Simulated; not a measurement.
# Two states of EuSb2O6

```
Eu Sb O
1.0
     5.41993    0.00000    0.00000
    -2.70996    4.69380    0.00000
     0.00000    0.00000    5.19405
Eu Sb O
1 2 6
Direct
  0.00000 0.00000 0.00000
  0.33333 0.66667 0.50000
  0.66667 0.33333 0.50000
  0.37300 0.00000 0.28990
  0.00000 0.37300 0.28990
  0.62700 0.62700 0.28990
  0.00000 0.62700 0.71010
  0.62700 0.00000 0.71010
  0.37300 0.37300 0.71010
```

Level: PBE; 420 eV; 5×5×4 Γ-centred mesh; fermi-dirac occupations (width 0.1 eV); the program, fixed geometry.

State A: no moments (no spin polarisation). State B: Eu1 up (collinear spin).

**Question.** Compare the two self-consistent states.

**Answer.** State B is lower by 793.2 meV an atom at zero smearing; in free energy at this smearing B lies -754.4 meV an atom from A.

| state | free energy (meV/atom) | largest moment in a small sphere (μB) | net moment (μB/cell) | gap on mesh (eV) | pressure (GPa) | largest force (eV/Å) |
| --- | --- | --- | --- | --- | --- | --- |
| A | 754.4 | 0.00 | 0.00 | metal | 2.1 | 0.87 |
| B | 0.0 | 6.52 | 6.73 | metal | 1.9 | 0.47 |

Origin: a known structure type with other elements, at an estimated volume, so it need not be a known compound. Caveats: semilocal functionals often miss the gap of such magnets; the k mesh is coarse if the cell is a metal; f shells without a U or exact exchange are poorly placed; open f shell without moments; odd electron count without spin polarisation, so a magnetic state may lie lower.

Cost: of two timed runs behind this (inputs of 9 atoms), the shorter took 34 s of wall time and the longer 49 s, on 2 threads (processor not recorded). The program was a development build.
